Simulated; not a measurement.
K$_{2}$Te (Pnma) at 2 levels of theory

One geometry, relaxed with PBE; plane waves with PAW potentials, scalar-relativistic. No spin polarisation. Gaps are the least over mesh and band path; pressure is positive in compression.

```xyz
12
Lattice="8.8551 0.0000 0.0000 0.0000 5.3759 0.0000 0.0000 0.0000 10.5922" Properties=species:S:1:pos:R:3 pbc="T T T"
K     8.6181    4.0319    8.7742
K     0.2370    1.3440    1.8180
K     4.1906    4.0319    7.1141
K     4.6645    1.3440    3.4781
K     5.7229    1.3440    9.8406
K     7.5597    4.0319    4.5445
K     3.1321    4.0319    0.7516
K     1.2954    1.3440    6.0477
Te    2.2191    1.3440    9.3658
Te    2.2085    4.0319    4.0697
Te    6.6360    4.0319    1.2264
Te    6.6466    1.3440    6.5225
```

```csv
level,cutoff (eV),k mesh,gap (eV),pressure (GPa)
PBE,420,4×6×4,1.86,0.0
```

Question: What comes out on the same cell with PBEsol?

Answer:
```csv
level,cutoff (eV),k mesh,gap (eV),pressure (GPa)
PBEsol,420,4×6×4,1.77,-0.8
```

Spin-orbit coupling matters for the bands of heavy elements and is left out.

It was reached by relaxing an invented guess, and it needn't be the stable form of this composition.

Wall time of the runs with 12 atoms in the input, where recorded: PBEsol single point, 2.7 min; PBE single point, 2.7 min; PBE cell relaxation, 2.8 min. They ran on 4 threads of Arm Neoverse V2. This isn't a like-for-like benchmark. The hosts were shared, so the times are rough. The program was a development build.
